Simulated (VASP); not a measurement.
# AgF in VASP: one cell, several levels of theory

AgF built on the zincblende prototype, under -0.5 % shear in the xy plane is computed at one geometry. Runs: PBE, r2SCAN. The results are then set beside those of the unnamed code for the same cell. This is a trial cell built on a prototype, not taken from a measured structure, and it needn't be the compound's ground state.

Code: VASP 6.6.1. PAW datasets, plane waves. No spin polarisation and no zero-point or thermal motion; the cell was built from a prototype and may be hypothetical.

### Step 1. The structure to begin with

The cell comes from an earlier relaxation with r2SCAN in another program, then strained, with the atoms relaxed again.

The symmetry is Imm2 (No. 44, orthorhombic); a = 3.772 Å, b = 3.791 Å, c = 5.348 Å in the conventional setting, 19.12 Å³ an atom. Ag has 4 F at 2.31–2.32 Å; F has 4 Ag at 2.31–2.32 Å.

The structure in full:

```xyz
2
Lattice="-0.0067 2.6742 2.6742 2.6742 -0.0067 2.6742 2.6675 2.6675 0.0000" Properties=species:S:1:pos:R:3 pbc="T T T"
Ag    0.0000    0.0000   -0.0056
F     1.3337    1.3337    1.3426
```

### Step 2. Single point with PBE

File INCAR:

```
ENCUT = 520.000000
SIGMA = 0.020000
EDIFF = 1.00e-07
GGA = PE
PREC = Accurate
IBRION = -1
ISIF = 2
ISMEAR = -1
NBANDS = 16
NELM = 120
NSW = 0
LASPH = .TRUE.
LCHARG = .FALSE.
LWAVE = .FALSE.
LREAL = .FALSE.
```

File KPOINTS:

```
KPOINTS created by Atomic Simulation Environment
0
Gamma
8 8 8
0 0 0
```

File KPOINTS_OPT:

```
special points
6
Reciprocal
0.0000000000 0.0000000000 0.0000000000 1
-0.5000000000 -0.5000000000 0.0000000000 1
-0.3750000000 -0.3750000000 0.2500000000 1
-0.3750000000 0.0000000000 0.3750000000 1
0.0000000000 0.0000000000 0.5000000000 1
-0.5000000000 -0.2500000000 0.2500000000 1
```

File POSCAR:

```
Ag F
 1.0000000000000000
    -0.0066854537000000    2.6741814775999999    2.6741814775999999
     2.6741814775999999   -0.0066854537000000    2.6741814775999999
     2.6674960239000001    2.6674960239000001    0.0000000000000000
 Ag  F
   1   1
Cartesian
  0.0000000000000000  0.0000000000000000 -0.0055501673594048
  1.3337480119500000  1.3337480119500000  1.3426409061594049
```

The run uses the recommended PBE PAW datasets (18 valence electrons a neutral cell).

Command:

```console
mpirun -np 1 vasp_std
```

Standard output, without the iteration lines:

```text
POSCAR found type information on POSCAR AgF
 POSCAR found :  2 types and       2 ions
 LDA part: xc-table for (Slater+PW92), standard interpolation
 POSCAR, INCAR and KPOINTS ok, starting setup
 FFT: planning ... GRIDC
 FFT: planning ... GRID_SOFT
 FFT: planning ... GRID
 WAVECAR not read
 entering main loop
 Start KPOINTS_OPT (optional k-point list driver)
k-point batch [1-6\6]
```

OSZICAR:

```text
N       E                     dE             d eps       ncg     rms          rms(c)
DAV:   1     0.100392768618E+03    0.10039E+03   -0.94157E+03  3120   0.103E+03
DAV:   2    -0.434329405535E+01   -0.10474E+03   -0.95739E+02  3560   0.247E+02
DAV:   3    -0.718167327502E+01   -0.28384E+01   -0.28326E+01  3584   0.425E+01
DAV:   4    -0.719375880826E+01   -0.12086E-01   -0.12085E-01  3944   0.294E+00
DAV:   5    -0.719385342428E+01   -0.94616E-04   -0.94616E-04  3768   0.261E-01    0.661E+00
DAV:   6    -0.632245829217E+01    0.87140E+00   -0.23818E+00  3672   0.173E+01    0.407E+00
DAV:   7    -0.628909413470E+01    0.33364E-01   -0.16597E-01  3096   0.506E+00    0.254E+00
DAV:   8    -0.627886835623E+01    0.10226E-01   -0.68376E-02  3208   0.246E+00    0.595E-01
DAV:   9    -0.627732378933E+01    0.15446E-02   -0.45850E-03  3688   0.645E-01    0.779E-02
DAV:  10    -0.627773742256E+01   -0.41363E-03   -0.30082E-04  3296   0.183E-01    0.440E-02
DAV:  11    -0.627773753978E+01   -0.11722E-06   -0.22584E-05  3928   0.474E-02    0.112E-02
DAV:  12    -0.627773871121E+01   -0.11714E-05   -0.66978E-06  3288   0.202E-02    0.555E-03
DAV:  13    -0.627773879125E+01   -0.80047E-07   -0.29898E-07  3752   0.469E-03
   1 F= -.62777388E+01 E0= -.62776134E+01  d E =-.250759E-03
       N       E                     dE             ncg
DAV:   1     0.255759100800E+04   -0.32878E+04      192
DAV:   2     0.195617300746E+04   -0.60142E+03      232
DAV:   3     0.194028410692E+04   -0.15889E+02      216
DAV:   4     0.194021474834E+04   -0.69359E-01      248
DAV:   5     0.194021413174E+04   -0.61660E-03      232
DAV:   6     0.194021412258E+04   -0.91600E-05      248
DAV:   7     0.194021412240E+04   -0.17740E-06      232
DAV:   8     0.194021412240E+04   -0.38992E-08      208
```

The lines after F= are the extra pass for the points of KPOINTS_OPT, at fixed density; their E is not a total energy.

OUTCAR, selected sections:

```text
k-points           NKPTS =     95   k-points in BZ     NKDIM =     95   number of bands    NBANDS=     16

   NELECT =      18.0000    total number of electrons

   dimension x,y,z NGX =    28 NGY =   28 NGZ =   28
   dimension x,y,z NGXF=    56 NGYF=   56 NGZF=   56

  energy-cutoff  :      520.00
  volume of cell :       38.25
      direct lattice vectors                 reciprocal lattice vectors
    -0.006685454  2.674181478  2.674181478    -0.186506833  0.186506833  0.186973100
     2.674181478 -0.006685454  2.674181478     0.186506833 -0.186506833  0.186973100
     2.667496024  2.667496024  0.000000000     0.187441704  0.187441704 -0.186973100

 k-points in reciprocal lattice and weights: KPOINTS created by Atomic Simulation Env
   0.00000000  0.00000000  0.00000000       0.002
   0.12500000  0.00000000  0.00000000       0.008
   0.25000000  0.00000000  0.00000000       0.008
   0.37500000 -0.00000000  0.00000000       0.008
   0.50000000  0.00000000  0.00000000       0.004
   0.12500000  0.12500000  0.00000000       0.004
   0.25000000  0.12500000  0.00000000       0.008
   0.37500000  0.12500000  0.00000000       0.008
[... 87 more k-points ...]

 E-fermi :   1.3196

 k-point     1 :       0.0000    0.0000    0.0000
  band No.  band energies     occupation
      1     -20.6983      2.00000
      2      -3.0934      2.00000
      3      -3.0788      2.00000
      4      -3.0639      2.00000
      5      -0.1068      2.00000
      6      -0.1066      2.00000
      7       1.2571      1.91579
      8       1.2637      1.88482
      9       1.2739      1.81518
     10       1.3181      1.03781
     11      14.2664      0.00000
     12      14.3137      0.00000
     13      14.3618      0.00000
     14      18.6844      0.00000
     15      19.0921      0.00000
     16      19.1264      0.00000

 k-point     2 :       0.1250    0.0000    0.0000
  band No.  band energies     occupation
      1     -20.6898      2.00000
      2      -3.1337      2.00000
      3      -3.0515      2.00000
      4      -3.0339      2.00000
      5      -0.1175      2.00000
      6      -0.1163      2.00000
      7       0.9914      2.00000
      8       1.2268      1.98086
      9       1.2351      1.97115
     10       1.8418      0.00000
     11      12.8359      0.00000
     12      14.3063      0.00000
     13      14.3580      0.00000
     14      17.7248      0.00000
     15      18.8504      0.00000
     16      18.8899      0.00000

 k-point     3 :       0.2500    0.0000    0.0000
  band No.  band energies     occupation
      1     -20.6687      2.00000
      2      -3.1746      2.00000
      3      -2.9784      2.00000
      4      -2.9647      2.00000
      5      -0.1162      2.00000
      6      -0.1118      2.00000
      7       0.5558      2.00000
      8       1.1290      1.99985
      9       1.1304      1.99984
     10       2.9413      0.00000
     11      10.4884      0.00000
     12      14.2443      0.00000
     13      14.2647      0.00000
     14      16.8389      0.00000
     15      18.5676      0.00000
     16      18.6192      0.00000

 k-point     4 :       0.3750   -0.0000    0.0000
  band No.  band energies     occupation
      1     -20.6477      2.00000
      2      -3.1279      2.00000
      3      -2.9105      2.00000
      4      -2.9015      2.00000
      5      -0.0635      2.00000
      6      -0.0548      2.00000
      7       0.0917      2.00000
      8       0.9789      2.00000
      9       0.9841      2.00000
     10       4.4279      0.00000
     11       8.3197      0.00000
     12      14.0700      0.00000
     13      14.0794      0.00000
     14      16.2965      0.00000
     15      18.6173      0.00000
     16      18.6887      0.00000

 k-point     5 :       0.5000    0.0000    0.0000
  band No.  band energies     occupation
      1     -20.6393      2.00000
      2      -3.0799      2.00000
      3      -2.8844      2.00000
      4      -2.8775      2.00000
      5      -0.1190      2.00000
      6      -0.0182      2.00000
      7      -0.0076      2.00000
      8       0.8945      2.00000
      9       0.9023      2.00000
     10       5.7448      0.00000
     11       6.8042      0.00000
     12      13.9682      0.00000
     13      13.9883      0.00000
     14      16.1054      0.00000
     15      18.7097      0.00000
     16      18.7890      0.00000

[... the tables of k-points 6 to 95 left out ...]

  Total        0.6558623      0.6558623      0.6557681     -0.0133269      0.0000000      0.0000000
  in kB       27.4740922     27.4740922     27.4701474     -0.5582636      0.0000000      0.0000000
  external PRESSURE =      27.4727772 kB  Pullay stress =       0.0000000 kB

 POSITION                                       TOTAL-FORCE (eV/Angst)
 -----------------------------------------------------------------------------------
      2.66750      2.66750      5.34281         0.000000      0.000000     -0.003534
      1.33375      1.33375      1.34264        -0.000000     -0.000000      0.003534
 -----------------------------------------------------------------------------------
    total drift:                               -0.000001     -0.000001      0.000224

  FREE ENERGIE OF THE ION-ELECTRON SYSTEM (eV)
  ---------------------------------------------------
  free  energy   TOTEN  =        -6.2777387913 eV

  energy  without entropy=       -6.2774880324  energy(sigma->0) =       -6.27761341
```

Hardware: 1 MPI rank of Intel Xeon Platinum 8488C, shared host.

The levels at the points of KPOINTS_OPT are read from vasprun.xml.

Near the gap, in eV above the top of the last filled band v; c is the band after it:

```tsv
point	v−1	v	c	c+1
Γ	-0.01	0.00	0.04	12.99
X	-0.73	-0.72	5.68	6.44
U	-0.79	-0.55	6.24	6.67
K	-0.80	-0.55	6.22	6.69
L	-0.36	-0.36	4.49	5.54
W	-1.09	-0.46	6.54	6.96
```

Gap with PBE: 0.04 eV, direct (Γ). The pressure is 2.75 GPa; the forces vanish within 0.01 eV/Å.

### Step 3. r2SCAN at this geometry

Edit INCAR of step 2 so:

```diff
@@ -3,3 +3,4 @@
 EDIFF = 1.00e-07
-GGA = PE
+ALGO = Normal
+METAGGA = R2SCAN
 PREC = Accurate
```

KPOINTS is that of step 2.

KPOINTS_OPT is that of step 2.

POSCAR is that of step 2.

Command:

```console
mpirun -np 1 vasp_std
```

Standard output, without the iteration lines:

```text
POSCAR found type information on POSCAR AgF
 POSCAR found :  2 types and       2 ions
 -----------------------------------------------------------------------------
|                                                                             |
|                                                                             |
|     You enforced a specific xc type in the INCAR file but a different       |
|     I HOPE YOU KNOW WHAT YOU ARE DOING!                                     |
|                                                                             |
 -----------------------------------------------------------------------------

 LDA part: xc-table for (None), standard interpolation
 POSCAR, INCAR and KPOINTS ok, starting setup
 FFT: planning ... GRIDC
 FFT: planning ... GRID_SOFT
 FFT: planning ... GRID
 WAVECAR not read
 entering main loop
 Start KPOINTS_OPT (optional k-point list driver)
k-point batch [1-6\6]
```

OSZICAR:

```text
N       E                     dE             d eps       ncg     rms          rms(c)
DAV:   1     0.782861499459E+02    0.78286E+02   -0.94909E+03  3080   0.105E+03
DAV:   2    -0.298868162401E+02   -0.10817E+03   -0.99095E+02  3584   0.253E+02
DAV:   3    -0.328406609007E+02   -0.29538E+01   -0.29473E+01  3656   0.440E+01
DAV:   4    -0.328539933617E+02   -0.13332E-01   -0.13332E-01  3960   0.308E+00
DAV:   5    -0.328541407291E+02   -0.14737E-03   -0.14737E-03  3856   0.327E-01    0.554E+00
DAV:   6    -0.265192835905E+02    0.63349E+01   -0.36221E+00  3600   0.226E+01    0.633E+00
DAV:   7    -0.264538237304E+02    0.65460E-01   -0.42049E-01  3560   0.598E+00    0.326E+00
DAV:   8    -0.264481330539E+02    0.56907E-02   -0.45939E-02  3456   0.325E+00    0.109E+00
DAV:   9    -0.264483430381E+02   -0.20998E-03   -0.21360E-02  3424   0.142E+00    0.427E-01
DAV:  10    -0.264475804696E+02    0.76257E-03   -0.39520E-03  3352   0.699E-01    0.125E-01
DAV:  11    -0.264477726135E+02   -0.19214E-03   -0.17106E-03  3400   0.486E-01    0.122E-01
DAV:  12    -0.264475845295E+02    0.18808E-03   -0.56192E-04  3312   0.232E-01    0.227E-02
DAV:  13    -0.264475829741E+02    0.15553E-05   -0.14827E-05  3384   0.378E-02    0.101E-02
DAV:  14    -0.264475812554E+02    0.17188E-05   -0.35536E-06  3864   0.199E-02    0.203E-03
DAV:  15    -0.264475811130E+02    0.14241E-06   -0.36110E-07  3280   0.609E-03    0.896E-04
DAV:  16    -0.264475811051E+02    0.78469E-08   -0.37471E-09  1896   0.611E-04
   1 F= -.26447581E+02 E0= -.26447581E+02  d E =-.939448E-06
       N       E                     dE             ncg
DAV:   1     0.251222234702E+04   -0.33332E+04      192
DAV:   2     0.189850611677E+04   -0.61372E+03      232
DAV:   3     0.188285525315E+04   -0.15651E+02      232
DAV:   4     0.188278529796E+04   -0.69955E-01      232
DAV:   5     0.188278440880E+04   -0.88916E-03      280
DAV:   6     0.188278439021E+04   -0.18586E-04      216
DAV:   7     0.188278438973E+04   -0.48545E-06      272
DAV:   8     0.188278438972E+04   -0.11759E-07      200
```

Parts of OUTCAR:

```text
k-points           NKPTS =     95   k-points in BZ     NKDIM =     95   number of bands    NBANDS=     16

   NELECT =      18.0000    total number of electrons

   dimension x,y,z NGX =    28 NGY =   28 NGZ =   28
   dimension x,y,z NGXF=    56 NGYF=   56 NGZF=   56

  energy-cutoff  :      520.00
  volume of cell :       38.25
      direct lattice vectors                 reciprocal lattice vectors
    -0.006685454  2.674181478  2.674181478    -0.186506833  0.186506833  0.186973100
     2.674181478 -0.006685454  2.674181478     0.186506833 -0.186506833  0.186973100
     2.667496024  2.667496024  0.000000000     0.187441704  0.187441704 -0.186973100

 k-points in reciprocal lattice and weights: KPOINTS created by Atomic Simulation Env
   0.00000000  0.00000000  0.00000000       0.002
   0.12500000  0.00000000  0.00000000       0.008
   0.25000000  0.00000000  0.00000000       0.008
   0.37500000 -0.00000000  0.00000000       0.008
   0.50000000  0.00000000  0.00000000       0.004
   0.12500000  0.12500000  0.00000000       0.004
   0.25000000  0.12500000  0.00000000       0.008
   0.37500000  0.12500000  0.00000000       0.008
[... 87 more k-points ...]

 E-fermi :   1.1063

 k-point     1 :       0.0000    0.0000    0.0000
  band No.  band energies     occupation
      1     -22.3349      2.00000
      2      -3.5781      2.00000
      3      -3.5641      2.00000
      4      -3.5498      2.00000
      5      -0.4395      2.00000
      6      -0.4393      2.00000
      7       0.9066      1.99991
      8       0.9156      1.99986
      9       0.9249      1.99977
     10       1.2546      0.00120
     11      14.6143      0.00000
     12      14.6647      0.00000
     13      14.7158      0.00000
     14      18.2869      0.00000
     15      19.1457      0.00000
     16      19.1791      0.00000

 k-point     2 :       0.1250    0.0000    0.0000
  band No.  band energies     occupation
      1     -22.3273      2.00000
      2      -3.6126      2.00000
      3      -3.5367      2.00000
      4      -3.5199      2.00000
      5      -0.4503      2.00000
      6      -0.4491      2.00000
      7       0.6812      2.00000
      8       0.8765      1.99998
      9       0.8858      1.99997
     10       1.7439      0.00000
     11      13.0438      0.00000
     12      14.6575      0.00000
     13      14.7131      0.00000
     14      17.6161      0.00000
     15      18.9267      0.00000
     16      18.9672      0.00000

 k-point     3 :       0.2500    0.0000    0.0000
  band No.  band energies     occupation
      1     -22.3085      2.00000
      2      -3.6446      2.00000
      3      -3.4638      2.00000
      4      -3.4509      2.00000
      5      -0.4493      2.00000
      6      -0.4450      2.00000
      7       0.2308      2.00000
      8       0.7791      2.00000
      9       0.7815      2.00000
     10       2.8764      0.00000
     11      10.5934      0.00000
     12      14.5861      0.00000
     13      14.6090      0.00000
     14      16.7328      0.00000
     15      18.6967      0.00000
     16      18.7491      0.00000

 k-point     4 :       0.3750   -0.0000    0.0000
  band No.  band energies     occupation
      1     -22.2897      2.00000
      2      -3.5939      2.00000
      3      -3.3957      2.00000
      4      -3.3875      2.00000
      5      -0.3972      2.00000
      6      -0.3889      2.00000
      7      -0.2398      2.00000
      8       0.6305      2.00000
      9       0.6348      2.00000
     10       4.4152      0.00000
     11       8.3522      0.00000
     12      14.3910      0.00000
     13      14.3988      0.00000
     14      16.1752      0.00000
     15      18.8107      0.00000
     16      18.8824      0.00000

 k-point     5 :       0.5000    0.0000    0.0000
  band No.  band energies     occupation
      1     -22.2822      2.00000
      2      -3.5457      2.00000
      3      -3.3694      2.00000
      4      -3.3633      2.00000
      5      -0.4517      2.00000
      6      -0.3523      2.00000
      7      -0.3421      2.00000
      8       0.5463      2.00000
      9       0.5533      2.00000
     10       5.8516      0.00000
     11       6.7141      0.00000
     12      14.2783      0.00000
     13      14.2969      0.00000
     14      15.9772      0.00000
     15      18.9335      0.00000
     16      19.0128      0.00000

[... the tables of k-points 6 to 95 left out ...]

  Total       -0.0066070     -0.0066070     -0.0067164     -0.0143104      0.0000000      0.0000000
  in kB       -0.2767683     -0.2767683     -0.2813509     -0.5994621      0.0000000      0.0000000
  external PRESSURE =      -0.2782958 kB  Pullay stress =       0.0000000 kB

 POSITION                                       TOTAL-FORCE (eV/Angst)
 -----------------------------------------------------------------------------------
      2.66750      2.66750      5.34281         0.000000      0.000000     -0.001266
      1.33375      1.33375      1.34264        -0.000000     -0.000000      0.001266
 -----------------------------------------------------------------------------------
    total drift:                                0.000000      0.000000      0.000166

  FREE ENERGIE OF THE ION-ELECTRON SYSTEM (eV)
  ---------------------------------------------------
  free  energy   TOTEN  =       -26.4475811051 eV

  energy  without entropy=      -26.4475801657  energy(sigma->0) =      -26.44758064
```

Hardware: 1 MPI rank of Intel Xeon Platinum 8488C, shared host.

The levels at the points of KPOINTS_OPT are read from vasprun.xml.

Near the gap, in eV above the top of the last filled band v; c is the band after it:

```tsv
point	v−1	v	c	c+1
Γ	-0.01	0.00	0.33	13.69
X	-0.72	-0.71	6.05	6.98
U	-0.78	-0.55	6.71	7.12
K	-0.79	-0.55	6.68	7.14
L	-0.36	-0.35	4.94	5.80
W	-1.07	-0.46	7.13	7.29
```

Gap with r2SCAN: 0.33 eV, direct (Γ). The pressure is -0.03 GPa; the forces vanish within 0.01 eV/Å.

### Step 4. Summary

| level | gap (eV) | pressure (GPa) | unnamed code: gap (eV) | unnamed code: pressure (GPa) |
| --- | --- | --- | --- | --- |
| PBE | 0.04 | 2.75 | 0.06 | 3.00 |
| r2SCAN | 0.33 | -0.03 | 0.40 | 0.01 |

What this shows: The gap spans 0.04 eV (PBE) to 0.33 eV (r2SCAN). The pressure is highest with PBE (2.7 GPa) and lowest with r2SCAN (0.0 GPa), which orders the cells that they would relax to. The two programs agree on the gap within 0.08 eV. The two codes have different PAW datasets and cutoffs. VASP's cell holds 18 valence electrons and the unnamed code's 26.

Wall-clock times with 2 atoms in the input: PBE single point, 34 s; r2SCAN single point, 2.8 min. They ran on one MPI rank of Intel Xeon Platinum 8488C. The times give a sense of scale, and aren't a controlled comparison. The machines were shared with other jobs, which can slow a run.
